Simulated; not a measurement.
# Pressure against volume in Zn3O

It was reached by relaxing an invented guess, and it needn't be the stable form of this composition.

The calculation used DFT PBE, scalar-relativistic, plane waves, PAW. The final run on the 4-atom cell used 420 eV, a Γ-centred 12×12×6 mesh, 0.10 eV smearing and no spin polarisation.

Space group P3m1 (No. 156). a = 3.098 Å, b = 3.098 Å, c = 6.886 Å, α = 90.00°, β = 90.00°, γ = 120.00°
```csv
atom,site,symmetry,x,y,z
Zn,1a,3m.,0.0000,0.0000,0.0632
Zn,1b,3m.,0.3333,0.6667,0.6495
Zn,1c,3m.,0.6667,0.3333,0.3687
O,1b,3m.,0.3333,0.6667,0.9286
```

The cell was set to several volumes, with shape and atoms relaxed at each where symmetry leaves them free. Pressure is positive in compression, and energies count from the lowest row. No row has a gap on its mesh.

```csv
row,V (Å³/atom),P (GPa),ΔE (meV/atom)
1,12.593,11.59,55.1
2,13.022,?,?
3,13.452,4.80,12.2
4,13.881,2.20,2.9
5,14.310,0.01,0.0
6,14.740,-1.86,2.5
7,15.169,-3.43,9.6
8,15.741,-5.14,25.0
```

Task: Find B = −V·ΔP/ΔV from rows 4 and 6 and from rows 1 and 3, and from the two its slope B′ and its value B0 at zero pressure.

Result: Rows 4 and 6 give −(13.881 + 14.740)/2 × (-1.86 − (2.20))/(14.740 − 13.881) = 67.6 GPa at a mean pressure of 0.17 GPa. Rows 1 and 3 give −(12.593 + 13.452)/2 × (4.80 − (11.59))/(13.452 − 12.593) = 102.9 GPa at a mean pressure of 8.20 GPa. So B′ = (102.9 − 67.6)/(8.20 − (0.17)) = 4.40 and B0 = 67.6 − 4.40 × (0.17) = 66.9 GPa. A third-order Birch–Murnaghan fit to all the energies gives B0 = 67.1 GPa and B′ = 4.6.

Task: Estimate the pressure and energy of row 2.

Result: From row 5, V0 = 14.310 × (1 + (0.01)/66.9) = 14.312 Å³/atom. Murnaghan's form P = (B0/B′)·[(V0/V)^B′ − 1] gives (66.9/4.40) × [(14.312/13.022)^4.40 − 1] = 7.83 GPa; the computed pressure is 7.89 GPa, so the estimate is off by -0.06 GPa. The work of compression from row 3, with the mean of the two pressures, gives ΔE = 12.2 + (7.83 + 4.80)/2 × (13.452 − 13.022)/160.2 × 1000 = 29.2 meV/atom (1 eV/Å³ = 160.2 GPa); the computed value is 29.1 meV/atom.

All volumes keep the k mesh of the relaxed cell. A structure relaxed within its symmetry needn't be a true minimum.

Wall time of the runs with 4 atoms in the input, where recorded: PBE fixed-volume relaxation (7 runs), 1.8 to 2.6 min each; PBE cell relaxation (2 runs), 71 s to 3.5 min each. They ran on one thread of Intel Xeon at 2.5 GHz (Skylake/Cascade Lake). Launch command: `dft run input.yaml --threads 1 --pin off --max-ram 2560MiB --backend cpu --events-out ev --progress --plain --runs-dir out`. Each time covers all that its run computed. The hosts were shared with other jobs. The program was a development build.
